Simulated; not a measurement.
**Bands of CsCl**

```xyz
2
Lattice="0.0000 3.5369 3.5369 3.5369 0.0000 3.5369 3.5369 3.5369 0.0000" Properties=species:S:1:pos:R:3 pbc="T T T"
Cs    0.0000    0.0000    0.0000
Cl    3.5369    3.5369    3.5369
```

Atom numbers follow the list: Cs1, Cl2.

The conventional cell has a = 7.074 Å, b = 7.074 Å, c = 7.074 Å, α = 90.00°, β = 90.00°, γ = 90.00°. Around Cs (atom 1) lie 6 Cl at 3.54 Å. Cl (atom 2) is surrounded by 6 Cs at 3.54 Å.

The structure comes from a relaxation in the same program, started in the rocksalt type, and has space group Fm-3m. Whether it is a known phase or the ground state wasn't checked.

No spin–orbit coupling, which matters for the heavy atoms here.

Method: DFT, PBE, all-electron LAPW, scalar-relativistic.

Sampling and basis: a Γ-centred 12×12×12 k mesh, Fermi–Dirac smearing of 0.05 eV, basis error target 0.5 meV/atom, no spin polarisation.

Points in fractions of the reciprocal vectors of this cell: Γ (0, 0, 0), X (0.5, 0, 0.5), U (0.625, 0.25, 0.625), K (0.375, 0.375, 0.75), L (0.5, 0.5, 0.5), W (0.5, 0.25, 0.75). The path joins them by straight lines in the order Γ–X–U–K–Γ–L–W–X; legs that retrace an earlier one aren't tabulated. Energies are in eV from the top of the valence band.

Is there a gap?

4.84 eV.

List the levels between -5 and 5 eV at the symmetry points.


Γ: -0.01 (×3), 4.84
X: -0.02, 0.00 (×2)
U: -0.24, -0.15, -0.03
K: -0.24, -0.15, -0.03
L: -0.60, -0.32 (×2)
W: -0.36, -0.03 (×2)

The run behind this (2 atoms in its input) took 36 s on one thread (processor not recorded). Command: `dft run input.yaml --threads 1 --pin off --max-ram 2048MiB --backend cpu --events-out ev --progress --plain --runs-dir out`. The program was a development build.
